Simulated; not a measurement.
## What DFT gives for Li3Sb

```yaml
crystal:
  lattice:
    - [4.83133, 0.00000, 0.00000]
    - [2.36239, 4.15961, 0.00000]
    - [0.00000, 0.00000, 24.27834]
  atoms:
    - { symbol: Li, position: [0.54188, 0.49207, 0.01933] }
    - { symbol: Li, position: [0.88990, 0.91700, 0.18732] }
    - { symbol: Li, position: [0.18585, 0.18197, 0.35058] }
    - { symbol: Li, position: [0.51063, 0.58003, 0.49560] }
    - { symbol: Li, position: [0.60610, 0.48772, 0.14019] }
    - { symbol: Li, position: [0.83681, 0.91485, 0.30504] }
    - { symbol: Li, position: [0.17589, 0.27115, 0.46096] }
    - { symbol: Li, position: [0.49571, 0.63232, 0.62914] }
    - { symbol: Li, position: [0.87141, 0.90261, 0.05791] }
    - { symbol: Li, position: [0.22235, 0.19711, 0.22682] }
    - { symbol: Li, position: [0.55704, 0.55070, 0.38639] }
    - { symbol: Li, position: [0.81499, 0.94774, 0.54286] }
    - { symbol: Sb, position: [0.12415, 0.29391, 0.11156] }
    - { symbol: Sb, position: [0.50347, 0.59140, 0.26075] }
    - { symbol: Sb, position: [0.86850, 0.90435, 0.41006] }
    - { symbol: Sb, position: [0.13616, 0.30171, 0.57644] }
```

Method: r2SCAN, no spin polarisation; PAW, plane waves to 500 eV, 4×4×1 (shifted by 0.5, 0, 0 steps) mesh, gaussian occupations (width 0.0153 eV), atoms fixed.

Q: What is the formation energy?

A: -0.50 eV an atom against the elements' usual phases (free molecules for gases, crystals otherwise, with no correction for O₂ or N₂), so it is bound against them; other compounds may still compete. Relaxing would lower it.

Q: What do density and ELF say about some of the short contacts?

A: Li–Sb at 2.31 Å: least valence density 0.22 e/Å³ and ELF 0.10 there. Li–Li at 2.63 Å: least valence density 0.04 e/Å³ and ELF 0.16 there. These are pseudo-fields; inside the PAW spheres they differ from the all-electron ones.

Q: Which atom feels the largest force, and which way?

A: The largest is on Sb13: 2.72 eV/Å, components (1.81, -0.92, -1.81). It makes 155° with the line to a nearest neighbour, Li5 at 2.31 Å, pointing away from it.

Q: Metal or insulator?

A: Counting bands on this mesh leaves a gap of 0.05 eV, but it is narrow, so a finer mesh and a narrower smearing would have to settle it.

Origin: a slab in vacuum, so it need not be a known compound. Caveats: the exchange-correlation potential is rough where the density is thin; the k mesh is coarse if the cell is a metal; atoms or cell far from equilibrium; the gap is not wide against the smearing; stress is the mean over slab and vacuum.

Time and hardware: the run behind this (16 atoms in its input) took 5.9 min on 2 threads (processor not recorded). Command: `dft run input.yaml --threads 2 --pin off --max-ram 2560MiB --backend cpu --events-out ev --progress --plain --runs-dir out`. The program was a development build.
